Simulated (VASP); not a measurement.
# Pt (Fd-3m) in VASP: notebook, part 2 of 2

VASP 6.6.1.

## Step 3: Relaxation of cell and atoms, PBE (random cell with space group P-3m1 (No. 164))

Contents of INCAR:

```
SYSTEM = Pt
PREC     = Accurate       ! precision mode
ENCUT    = 600            ! plane-wave cutoff, eV
EDIFF    = 1E-7           ! SCF threshold, eV
ISMEAR   = 0              ! smearing method
SIGMA    = 0.1            ! smearing width, eV
LREAL    = .FALSE.        ! projectors in reciprocal space
LASPH    = .TRUE.         ! aspherical terms in the spheres
NELM     = 100            ! most SCF steps
ALGO     = Normal         ! electronic algorithm
ISIF     = 3              ! what is computed and relaxed
LWAVE    = .FALSE.        ! write WAVECAR
LCHARG   = .FALSE.        ! write CHGCAR
GGA      = PE             ! functional
IBRION   = 2              ! ionic algorithm
NSW      = 90             ! ionic steps
EDIFFG   = -0.04          ! ionic threshold
```

Contents of KPOINTS:

```
Automatic mesh
0
G
  6 6 6
  0 0 0
```

Contents of POSCAR:

```
Pt
1.0
    3.7440179766      0.0000000000      0.0000000000
   -1.8720089883      3.2424146800      0.0000000000
    0.0000000000      0.0000000000      3.2542249029
Pt
2
Direct
    0.3333333333      0.6666666667      0.4623500000
    0.6666666667      0.3333333333      0.5376500000
```

Potentials or basis: VASP PAW PBE potentials, release 64 (Pt).

On the command line:

```
> cat potpaw_PBE.64/Pt/POTCAR > POTCAR
> mpirun -np 1 vasp_std > vasp.out
```

OUTCAR:

```text
SYSTEM = Pt
   PREC = Accurate
   ENCUT = 600
   EDIFF = 1E-7
   ISMEAR = 0
   LREAL = .FALSE.
   LASPH = .TRUE.
   NELM = 100
   ISIF = 3
   GGA = PE
   IBRION = 2
   NSW = 90
   EDIFFG = -0.04

 ion  position               nearest neighbor table
   1  0.333  0.667  0.462-   2 2.18   2 2.18   2 2.18
   2  0.667  0.333  0.538-   1 2.18   1 2.18   1 2.18

  LATTYP: Found a hexagonal cell.
 ALAT       =     3.7440179766
 C/A-ratio  =     0.8691798285

  Lattice vectors:

 A1 = (   3.7440179766,   0.0000000000,   0.0000000000)
 A2 = (  -1.8720089883,   3.2424146800,   0.0000000000)
 A3 = (   0.0000000000,   0.0000000000,   3.2542249029)

Analysis of symmetry for initial positions (statically):
=====================================================================
 Subroutine PRICEL returns:
 Original cell was already a primitive cell.

 Routine SETGRP: Setting up the symmetry group for a
 hexagonal supercell.

 Subroutine GETGRP returns: Found 12 space group operations
 (whereof 12 operations were pure point group operations)
 out of a pool of 24 trial point group operations.

The static configuration has the point symmetry D_3d.

Analysis of symmetry for dynamics (positions and initial velocities):
=====================================================================
 Subroutine PRICEL returns:
 Original cell was already a primitive cell.

 Routine SETGRP: Setting up the symmetry group for a
 hexagonal supercell.

 Subroutine GETGRP returns: Found 12 space group operations
 (whereof 12 operations were pure point group operations)
 out of a pool of 24 trial point group operations.

The dynamic configuration has the point symmetry D_3d.

 Subroutine INISYM returns: Found 12 space group operations
 (whereof 12 operations are pure point group operations),
 and found     1 'primitive' translations

----------------------------------------------------------------------------------------

                                     Primitive cell

  volume of cell :      39.5052

  direct lattice vectors                    reciprocal lattice vectors
     3.744017977  0.000000000  0.000000000     0.267092735  0.154206062  0.000000000
    -1.872008988  3.242414680  0.000000000     0.000000000  0.308412125  0.000000000
     0.000000000  0.000000000  3.254224903     0.000000000  0.000000000  0.307292836

  length of vectors
     3.744017977  3.744017977  3.254224903     0.308412125  0.308412125  0.307292836

  position of ions in fractional coordinates (direct lattice)
     0.333333333  0.666666667  0.462350000
     0.666666667  0.333333333  0.537650000

  ion indices of the primitive-cell ions
   primitive index   ion index
                 1           1
                 2           2

----------------------------------------------------------------------------------------

 KPOINTS: Automatic mesh

Automatic generation of k-mesh.
 Grid dimensions read from file:
 generate k-points for:    6    6    6

 Generating k-lattice:

  Cartesian coordinates                     Fractional coordinates (reciprocal lattice)
     0.044515456  0.025701010  0.000000000     0.166666667  0.000000000  0.000000000
     0.000000000  0.051402021  0.000000000     0.000000000  0.166666667  0.000000000
     0.000000000  0.000000000  0.051215473     0.000000000  0.000000000  0.166666667

  Length of vectors
     0.051402021  0.051402021  0.051215473

  Shift w.r.t. Gamma in fractional coordinates (k-lattice)
     0.000000000  0.000000000  0.000000000

 Subroutine IBZKPT returns following result:
 ===========================================

 Found     34 irreducible k-points:

 Following reciprocal coordinates:
            Coordinates               Weight
  0.000000  0.000000  0.000000      1.000000
  0.166667  0.000000  0.000000      6.000000
  0.333333  0.000000  0.000000      6.000000
  0.500000  0.000000  0.000000      3.000000
  0.166667  0.166667  0.000000      6.000000
  0.333333  0.166667  0.000000     12.000000
[... 16 lines left out ...]
  0.500000  0.000000  0.333333      6.000000
  0.166667  0.166667  0.333333     12.000000
 [... further k-points ...]
   k-points           NKPTS =     34   k-points in BZ     NKDIM =     34   number of bands    NBANDS=     14
   number of dos      NEDOS =    301   number of ions     NIONS =      2
   total plane-waves  NPLWV =  25200
   dimension x,y,z NGX =    30 NGY =   30 NGZ =   28
   dimension x,y,z NGXF=    60 NGYF=   60 NGZF=   56
   ions per type =               2
   NGX,Y,Z   is equivalent  to a cutoff of  13.32, 13.32, 14.30 a.u.
   NGXF,Y,Z  is equivalent  to a cutoff of  26.64, 26.64, 28.61 a.u.
 SYSTEM =  Pt
   PREC   = accura    normal or accurate (medium, high low for compatibility)
   ISTART =      0    job   : 0-new  1-cont  2-samecut
   ICHARG =      2    charge: 1-file 2-atom 10-const
   ISPIN  =      1    spin polarized calculation?
   LNONCOLLINEAR =      F non collinear calculations
   LSORBIT =      F    spin-orbit coupling
   LASPH  =      T    aspherical Exc in radial PAW
   ENCUT  =  600.0 eV  44.10 Ry    6.64 a.u.   7.48  7.48  6.50*2*pi/ulx,y,z
   NELM   =    100;   NELMIN=  2; NELMDL= -5     # of ELM steps
   EDIFF  = 0.1E-06   stopping-criterion for ELM
   LREAL  =      F    real-space projection
   EDIFFG = -.4E-01   stopping-criterion for IOM
   NSW    =     90    number of steps for IOM
   IBRION =      2    ionic relax: 0-MD 1-quasi-New 2-CG
   NFREE  =      1    steps in history (QN), initial steepest desc. (CG)
   ISIF   =      3    stress and relaxation
   ISYM   =      2    0-nonsym 1-usesym 2-fastsym
   POTIM  = 0.5000    time-step for ionic-motion
   TEBEG  =    0.0;   TEEND  =   0.0 temperature during run
   PSTRESS=    0.0 pullay stress
   NELECT =      20.0000    total number of electrons
   NUPDOWN=      -1.0000    fix difference up-down
   EMIN   =  10.00;   EMAX   =-10.00  energy-range for DOS
   EFERMI =   0.00;   METHOD = LEGACY
   ISMEAR =     0;   SIGMA  =   0.10  broadening in eV -4-tet -1-fermi 0-gaus
   EFERMI_NEDOS =   21; number of points for ismear=-14 and -15
   IALGO  =     38    algorithm
   IMIX   =      4    mixing-type and parameters
     AMIX     =   0.40;   BMIX     =  1.00
     AMIX_MAG =   1.60;   BMIX_MAG =  1.00
  volume/ion in A,a.u.               =      19.75       133.30
  Fermi-wavevector in a.u.,A,eV,Ry     =   1.304769  2.465655 23.162844  1.702421
  Thomas-Fermi vector in A             =   2.435682
   LORBIT       =      0    0 simple, 1 ext, 2 COOP (PROOUT), +10 PAW based schemes
   GGA     = PE    functional components
   LHFCALC =     F    Hartree Fock is set to
   AEXX    =    0.0000 exact exchange contribution
   IVDW    =     0    specifies the selected vdW correction
   LEPSILON=     F    determine dielectric tensor
   LRPA    =     F    only Hartree local field effects (RPA)
 conjugate gradient relaxation of ions
 non-spin polarized calculation
 Gauss-broadening in eV      SIGMA  =   0.10
  energy-cutoff  :      600.00
  volume of cell :       39.51
 maximum number of plane-waves:      1330
 NGX is ok and might be reduce to    30

--------------------------------------- Ionic step        1  -------------------------------------------

 number of electron      20.0000001 magnetization

 Free energy of the ion-electron system (eV)
  ---------------------------------------------------
  ext. energy  EPLUGINS =         0.00000000
  ---------------------------------------------------
  free energy    TOTEN  =        -6.63954265 eV

  energy without entropy =       -6.61566640  energy(sigma->0) =       -6.62760453

------------------------ aborting loop because EDIFF is reached ----------------------------------------

  FORCE on cell =-STRESS in cart. coord.  units (eV):
  Direction    XX          YY          ZZ          XY          YZ          ZX
  --------------------------------------------------------------------------------------
  -------------------------------------------------------------------------------------
  Total       25.6333421     25.6333421     -0.4159622      0.0000000      0.0000000      0.0000000
  in kB     1039.5892255   1039.5892256    -16.8698172      0.0000000      0.0000000      0.0000000
  external PRESSURE =     687.4362113 kB  Pullay stress =       0.0000000 kB
[... 1748 lines left out ...]
      3       0.4707      2.00000
      4       0.8359      2.00000
      5       5.4146      2.00000
      6       8.0437      2.00000
      7       8.2326      2.00000
      8      10.5102      2.00000
      9      10.6503      2.00000
     10      11.6967      2.00000
     11      19.9660      0.00000
     12      22.0381      0.00000
     13      22.6767      0.00000
     14      26.9095      0.00000

 [... further k-points ...]

[... ionic steps 4 to 22 ...]

--------------------------------------- Ionic step       23  -------------------------------------------

 number of electron      20.0000005 magnetization

------------------------ aborting loop because EDIFF is reached ----------------------------------------
[... 67 lines left out ...]
--------------------------------------- Ionic step       25  -------------------------------------------

 number of electron      20.0000003 magnetization

 Free energy of the ion-electron system (eV)
  ---------------------------------------------------
  ext. energy  EPLUGINS =         0.00000000
  ---------------------------------------------------
  free energy    TOTEN  =       -10.77829559 eV

  energy without entropy =      -10.75619692  energy(sigma->0) =      -10.76724625

 E-fermi :   5.8047     XC(G=0): -10.9335

 val. band max:        5.7916319516   @ k =   0.0000   0.3333   0.3333
 cond. band min:       5.8316855230   @ k =   0.3333   0.1667   0.5000
 fundamental gap:      0.0400535714
 Fermi energy:         5.8046589814
[... 437 lines left out ...]
  FREE ENERGIE OF THE ION-ELECTRON SYSTEM (eV)
  ---------------------------------------------------
  free  energy   TOTEN  =       -10.7782955896 eV

  energy  without entropy=      -10.7561969159  energy(sigma->0) =      -10.76724625

 reached required accuracy - stopping structural energy minimisation
```

It took 3 min on 1 thread of Intel Xeon 6975P-C (Granite Rapids), shared host; peak memory 0.19 GiB.

What came out:

* Free energy: -10.7783 eV
* Relaxed volume: 21.82 Å³/atom
* Relaxed cell: a = 4.374 Å, b = 4.374 Å, c = 2.634 Å, α = 90.00°, β = 90.00°, γ = 120.00°
* Space group after relaxing (to 0.05 Å): P6/mmm (No. 191)
* Energy gained by relaxing: 2069.4 meV/atom
* Ionic steps: 25
* Pressure after relaxing: 0.0 GPa
* Largest force after relaxing: 0.005 eV/Å
* Band gap on the k mesh: none (metal or under the smearing width)

Forces in eV/Å, atoms in the order of the input:
```
Pt   0.000  0.000 -0.005
Pt   0.000  0.000  0.005
```

The path:
```csv
step,energy change (eV),largest force (eV/Å),pressure (GPa),volume (Å³)
1,0.0000,2.1559,68.74,39.51
2,1.2900,0.2903,-10.90,102.42
3,0.3436,0.3704,-13.63,88.55
4,-0.7660,0.4036,-16.64,76.53
5,-2.8315,0.1123,-14.00,56.53
6,-2.7972,0.5841,6.01,47.64
7,-3.0069,0.0902,-8.84,52.81
8,-3.0176,0.1750,-6.51,51.67
9,-3.8805,0.2045,-6.42,46.26
10,34.3133,0.2262,435.72,27.84
11,-3.9430,0.2891,-5.69,45.86
12,-3.8873,0.4551,10.48,41.54
13,-4.0783,0.3460,-2.29,44.27
14,-4.0918,0.3691,0.05,43.55
15,-4.0919,0.3636,-0.56,43.72
16,-4.1033,0.3304,0.66,43.38
17,-4.1140,0.2125,3.89,42.51
18,-4.1167,0.1980,3.75,42.55
19,-4.1236,0.1504,3.38,42.67
20,-4.1327,0.0412,2.50,42.90
21,-4.1303,0.1813,0.83,43.38
22,-4.1351,0.0578,1.79,43.11
23,-4.1371,0.0403,1.18,43.29
24,-4.1385,0.0076,-0.44,43.77
25,-4.1388,0.0052,-0.02,43.64
```

Final structure:
```
Pt
1.0
     4.37409    0.00000    0.00000
    -2.18704    3.78807    0.00000
     0.00000    0.00000    2.63393
Pt
2
Direct
  0.33333 0.66667 0.50042
  0.66667 0.33333 0.49958
```

Levels at points of the mesh, in eV from the Fermi level:
```csv
k point,band 6,band 7,band 8,band 9,band 10,band 11,band 12,band 13,band 14
"(0.00, 0.00, 0.00)",-2.97,-2.97,-1.45,-1.45,0.20,0.20,6.14,6.14,8.25
"(0.50, 0.00, 0.00)",-2.08,-1.63,-1.17,-0.48,-0.22,0.43,0.85,2.58,8.00
"(0.00, 0.00, 0.50)",-2.19,-2.19,-2.13,-2.13,0.39,2.03,4.49,9.80,11.78
"(0.50, 0.00, 0.50)",-3.15,-1.64,-0.07,-0.07,1.03,3.83,4.94,5.57,6.35
```

## Step 4: Single point, PBE

This run uses another cell than the first one: it holds 2 atoms, not 5.

Contents of INCAR:

```
SYSTEM = Pt
PREC = Accurate
ENCUT = 520
EDIFF = 1E-6
ISMEAR = 0
SIGMA = 0.1
LREAL = .FALSE.
LASPH = .TRUE.
NELM = 100
ALGO = Normal
ISIF = 2
LWAVE = .FALSE.
LCHARG = .FALSE.
GGA = PE
NBANDS = 17
```

Contents of KPOINTS:

```
regular mesh
0
G
  6 6 6
  0 0 0
```

Contents of POSCAR:

```
Pt
1.0
    0.0000000000      2.6240086575      2.6240086575
    2.6240086575      0.0000000000      2.6240086575
    2.6240086575      2.6240086575      0.0000000000
Pt
2
Direct
    0.5000000000      0.5000000000      0.5000000000
    0.7500000000      0.7500000000      0.7500000000
```

On the command line:

```
> cat potpaw_PBE.64/Pt/POTCAR > POTCAR
> mpirun -np 1 vasp_std > vasp.out
```

It took 5.4 s on 1 thread of AMD EPYC 9R45 (Zen 5), shared host; peak memory 0.12 GiB.

It converged, with:

- Free energy: -8.1539 eV
- Pressure: 67.7 GPa
- Band gap on the k mesh: none (metal or under the smearing width)

Levels at points of the mesh, in eV from the Fermi level:
```tsv
k point	band 6	band 7	band 8	band 9	band 10	band 11	band 12	band 13	band 14	band 15
(0.00, 0.00, 0.00)	-6.22	-2.82	-2.82	-2.82	0.05	0.05	11.40	11.56	12.98	12.98
(0.50, 0.00, 0.00)	-6.32	-2.63	-2.01	-2.01	-0.57	-0.57	0.95	9.55	9.55	9.80
(0.50, 0.50, 0.00)	-4.64	-3.80	-3.80	-0.20	-0.20	1.56	1.56	3.78	3.78	10.78
```

Caveat: the pressure on the cell as given is tens of GPa. Spin-orbit coupling is left out, which matters for the levels of Pt.

## Step 5: Single point, PBE

This run uses another cell than the first one: it holds 3 atoms, not 5.

INCAR: that of step 4 with these lines changed.

```diff
@@ -3,3 +3,3 @@
 ENCUT = 520
-EDIFF = 1E-6
+EDIFF = 1E-7
 ISMEAR = 0
@@ -14,2 +14,2 @@
 GGA = PE
-NBANDS = 17
+NBANDS = 22
```

Contents of KPOINTS:

```
Automatic mesh
0
G
  6 6 6
  0 0 0
```

Contents of POSCAR:

```
Pt
1.0
    4.7001077127      0.0000000000      0.0000000000
   -2.3500538564      4.0704126797      0.0000000000
    0.0000000000      0.0000000000      2.8813703804
Pt
3
Direct
    0.0000000000      0.0000000000      0.0000000000
    0.3333333333      0.6666666667      0.5000000000
    0.6666666667      0.3333333333      0.5000000000
```

On the command line:

```
> cat potpaw_PBE.64/Pt/POTCAR > POTCAR
> mpirun -np 1 vasp_std > vasp.out
```

Wall time 17 s (1 thread of AMD EPYC 9R45 (Zen 5), shared host); peak memory 0.16 GiB.

It converged, with:

| Property | Result |
| --- | --- |
| Free energy | -17.3012 eV |
| Pressure | -22.2 GPa |
| Band gap on the k mesh | none (metal or under the smearing width) |

Stress tensor (GPa, compression positive):
```
-21.35   0.00   0.00
  0.00 -21.35   0.00
  0.00   0.00 -23.91
```

Levels at points of the mesh, in eV from the Fermi level:
| k point | band 11 | band 12 | band 13 | band 14 | band 15 | band 16 | band 17 | band 18 | band 19 | band 20 |
| --- | --- | --- | --- | --- | --- | --- | --- | --- | --- | --- |
| (0.00, 0.00, 0.00) | -1.61 | -1.61 | -1.50 | -1.50 | 0.26 | 0.26 | 4.44 | 5.41 | 6.78 | 6.78 |
| (0.50, 0.00, 0.00) | -1.36 | -0.68 | -0.28 | -0.25 | -0.23 | -0.10 | 0.29 | 0.69 | 5.01 | 12.50 |
| (0.00, 0.00, 0.50) | -0.36 | -0.36 | -0.07 | -0.07 | 0.85 | 1.77 | 2.04 | 7.60 | 7.82 | 8.29 |
| (0.50, 0.00, 0.50) | -1.32 | -0.66 | -0.23 | 0.09 | 0.54 | 2.20 | 2.21 | 4.35 | 4.59 | 6.97 |

Caveat: the k mesh is coarse (spacing up to 0.36 Å⁻¹), so the values aren't converged; so large a pressure means that the cell lies far from this level's equilibrium, or that cutoff or potentials fall short. Spin-orbit coupling is left out, which matters for the levels of Pt.

## Step 6: Summary

| task | cell | k mesh | cutoff (eV) | mesh quality | gap on the mesh (eV) | pressure (GPa) | relaxed volume (Å³/atom) | largest force (eV/Å) |
| --- | --- | --- | --- | --- | --- | --- | --- | --- |
| relaxation of cell and atoms | relaxed from: random cell with space group Fmm2 (No. 42) | 4 × 4 × 4 | 600 | coarse | none | 0.0 | 19.23 | 0.02 |
| relaxation of cell and atoms | relaxed from: random cell with space group P-3m1 (No. 164) | 6 × 6 × 6 | 600 | not flagged | none | 0.0 | 21.82 | 0.01 |
| single point | Fd-3m, 18.07 Å³/atom | 6 × 6 × 6 | 520 | not flagged | none | 67.7 | - | - |
| single point | P6/mmm, 18.37 Å³/atom | 6 × 6 × 6 | 520 | coarse | none | -22.2 | - | - |

Alike in all rows: level PBE; potentials or basis VASP PAW PBE potentials, release 64 (Pt); no spin polarisation; smearing gaussian 0.1 eV.

Caveats: some runs use coarse meshes; the pressure on the cell as given is tens of GPa (some runs); so large a pressure means that the cell lies far from this level's equilibrium, or that cutoff or potentials fall short (some runs).

Total energies depend on the potentials used, so only differences within one code and one set of settings carry meaning.
